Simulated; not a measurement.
The calculation used DFT PBE, scalar-relativistic, plane waves, PAW. Settings: cutoff 420 eV, Γ-centred meshes spaced at most about 0.3 Å⁻¹, and about 0.25 Å⁻¹ or finer for metals (2π included), Gaussian smearing. No spin polarisation.

Temperature and zero-point effects are left out.

Problem. Which of these relaxed structures of W₂Br₃F₂ is the lowest in energy?
1.

```
CELL_PARAMETERS angstrom
4.83478 0.00000 0.00000
0.00000 14.53506 0.00000
0.00000 0.00000 7.19522
ATOMIC_POSITIONS crystal
W 0.50000 0.57724 0.16695
W 0.00000 0.92276 0.83305
W 0.50000 0.42276 0.16695
W 0.00000 0.07724 0.83305
Br 0.50000 0.86841 0.80164
Br 0.00000 0.63159 0.19836
Br 0.00000 0.00000 0.50220
Br 0.50000 0.13159 0.80164
Br 0.00000 0.36841 0.19836
Br 0.50000 0.50000 0.49780
F 0.50000 0.62758 0.92093
F 0.00000 0.87242 0.07907
F 0.50000 0.37242 0.92093
F 0.00000 0.12758 0.07907
```

2.

```
CELL_PARAMETERS angstrom
6.39805 -1.87032 0.00000
6.39805 1.87032 0.00000
-1.40113 0.00000 6.48666
ATOMIC_POSITIONS crystal
W 0.92207 0.92207 0.55612
W 0.07793 0.07793 0.44388
Br 0.67999 0.67999 0.70681
Br 0.00000 0.00000 0.00000
Br 0.32001 0.32001 0.29319
F 0.42585 0.42585 0.69066
F 0.57415 0.57415 0.30934
```

3.

```
CELL_PARAMETERS angstrom
4.02413 0.00000 0.00000
0.00000 13.71523 0.00000
0.00000 0.00000 8.32133
ATOMIC_POSITIONS crystal
W 0.50000 0.41860 0.06760
W 0.00000 0.08140 0.93240
W 0.50000 0.58140 0.06760
W 0.00000 0.91860 0.93240
Br 0.50000 0.50000 0.35431
Br 0.00000 0.00000 0.64569
Br 0.50000 0.65052 0.79512
Br 0.00000 0.15052 0.20488
Br 0.50000 0.34948 0.79512
Br 0.00000 0.84948 0.20488
F 0.00000 0.39470 0.08604
F 0.50000 0.10530 0.91396
F 0.00000 0.60530 0.08604
F 0.50000 0.89470 0.91396
```

Solution. 3. The next of these, cell 1, lies 58 meV/atom higher. Forms: cell 3 Pmmn; cell 1 Pmmn; cell 2 C2/m. Counting Br or F atoms around W (for each partner element, those within 1.25 times its shortest distance or 1.15 times the sum of covalent radii, where it is the nearest in units of that sum or under 1.3): cell 3 has W 4; cell 1 has W 4; cell 2 has W 5. All come from invented guesses.

No dispersion correction is applied, so the spacing and binding between layers, chains or molecules are poorly described (Pmmn at 32.8 Å³/atom, Pmmn at 36.1 Å³/atom), and this can change margins and order among such cells. Spin–orbit coupling, which can matter for W, is left out. In C2/m an odd number of electrons in the primitive cell allows no gap without spin; a larger cell or a magnetic state could open one. A magnetic state wasn't ruled out in cells without spin, among them Pmmn at 32.8 Å³/atom, Pmmn at 36.1 Å³/atom, C2/m. Cells relaxed within their symmetry can be saddle points. Some candidate types were left out of the draw beforehand, so a known form may be missing.
